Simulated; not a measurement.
Method: DFT PBE, scalar-relativistic, plane waves, PAW, and for the lanthanide a 4f-in-core norm-conserving potential. All cells share a 690 eV cutoff and Γ-centred k meshes spaced at most about 0.3 Å⁻¹ (about 0.25 or finer for metals, 2π included). No spin polarisation in the final relaxations.

All energies are static (0 K, no zero-point motion). All come from trial cells, and lower structures may exist.

Question: Which of these relaxed structures of TmO₄ is the lowest in energy?
A. Space group R-3m (No. 166), trigonal, a = 3.269 Å, c = 25.965 Å. Around Tm lie 6 O at 2.16 Å; O on its first site is surrounded by 3 Tm at 2.16 Å; O on its second site is surrounded by 3 O at 1.92 Å (long against the sum of covalent radii).
B. Space group P4/mmm (No. 123), tetragonal, a = 4.627 Å, c = 4.084 Å. Tm is surrounded by 8 O at 2.42 Å; around O lie 1 O at 1.39 Å, 2 O at 2.29 Å and 2 Tm at 2.42 Å.
C. Space group I4/mmm (No. 139), tetragonal, a = 4.488 Å, c = 6.050 Å. Tm is surrounded by 4 O at 2.24 Å and 2 O at 2.39 Å; around O on a site of symmetry mmm lie 2 Tm at 2.24 Å and 4 O at 2.33 Å; O on a site of symmetry 4mm is surrounded by 1 O at 1.27 Å, 4 O at 2.33 Å and 1 Tm at 2.39 Å.
D. Space group F-43m (No. 216), cubic, a = 6.031 Å. Tm has 12 O at 2.50 Å; around O lie 6 O at 2.13–2.14 Å and 3 Tm at 2.50 Å.

Answer: C. It has space group I4/mmm (No. 139); the next, A, with space group R-3m (No. 166), lies 108 meV/atom higher. Counting O atoms around Tm (those within 1.25 times the shortest such distance or 1.15 times the sum of covalent radii, 1.27 where that leaves under three), the lowest and the next both have Tm 6. The lowest holds O–O pairs (shortest 1.27 Å, as in superoxide); in the next the shortest O–O distance is 1.92 Å.

Weakly bound directions are ill-defined at this level, which has no dispersion term (R-3m), and this can change margins and order among such cells. In I4/mmm, R-3m, P4/mmm, F-43m an odd number of valence electrons (the lanthanide is held trivalent, its 4f shell in the core) allows no gap without spin; another valence of the lanthanide, a larger cell or a magnetic state could open one. A magnetic state wasn't ruled out in cells without spin, among them I4/mmm, R-3m, P4/mmm. Cells relaxed within their symmetry can be saddle points. Some types were kept out of the candidates beforehand, so the set may lack a known form.

The lanthanide is trivalent by construction, without f bands, f moments or other valences.

Run times: 4 of the runs behind this (PBE cell relaxation; inputs of 5 atoms) took 64 s to 6.6 min of wall time each, on one thread of Intel Xeon at 2.7 GHz. Launch command: `dft run input.yaml --threads 1 --pin off --max-ram 2560MiB --backend cpu --events-out ev --progress --plain --runs-dir out`. The hosts were shared, so the times are rough. The program was a development build.
